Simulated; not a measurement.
# InN: the cost of one run

Program: an electronic-structure code. Level of theory: DFT r2SCAN, scalar-relativistic, plane waves, PAW. These are calculated values, not measurements.

**1. Starting point**

It takes space group P6_3mc (No. 186, hexagonal). Conventional cell: a = 3.533 Å, b = 3.533 Å, c = 5.693 Å, α = 90.00°, β = 90.00°, γ = 120.00°. Around In (site symmetry 3m) lie 4 N at 2.13 to 2.16 Å. N (site symmetry 3m) is surrounded by 4 In at 2.13 to 2.16 Å.

Coordinates:

```
In N
1.0
     3.53300    0.00000    0.00000
    -1.76650    3.05967    0.00000
     0.00000    0.00000    5.69300
In N
2 2
Cartesian
  0.0000 2.0398 0.0000
  1.7665 1.0199 2.8465
  0.0000 2.0398 2.1349
  1.7665 1.0199 4.9814
```

The structure comes from the Crystallography Open Database.

**2. Strain and moves within the space group**

What differs from the listed cell: strain xx, yy, zz, yz, xz, xy = -1.9, -1.9, +7.1, +0.0, +0.0, +0.0 %; atoms moved by 0.03 Å root mean square, at most 0.03 Å.

The input, input.yaml:

```yaml
crystal:
  lattice:
    - [3.46718021, 0.0, 0.0]
    - [-1.733590105, 3.0026661414, 0.0]
    - [0.0, 0.0, 6.09930941]
  atoms:
    - { symbol: In, position: [0.3333333333, 0.6666666667, -0.0052696294] }
    - { symbol: In, position: [0.6666666667, 0.3333333333, 0.4947303706] }
    - { symbol: "N", position: [0.3333333333, 0.6666666667, 0.3802696294] }
    - { symbol: "N", position: [0.6666666667, 0.3333333333, 0.8802696294] }
basis:
  ecutwfc: 500
kpoints:
  mp_grid: { grid: [12, 12, 6] }
hamiltonian:
  xc: r2scan
scf:
  occupations: { method: gaussian, width: 0.05 }
output:
  forces: true
  stress: true
  eigenvalues: true
```

Command:

```sh
$ dft run input.yaml --threads 1 --pin off --max-ram 3584MiB --backend cpu --events-out ev --progress --plain --runs-dir out
```

**Question.** How long does this run take on 1 thread of Intel Xeon 6975P-C (Granite Rapids), shared host, and how much memory does it need?

About 9.5 s, with a peak of 0.55 GiB.
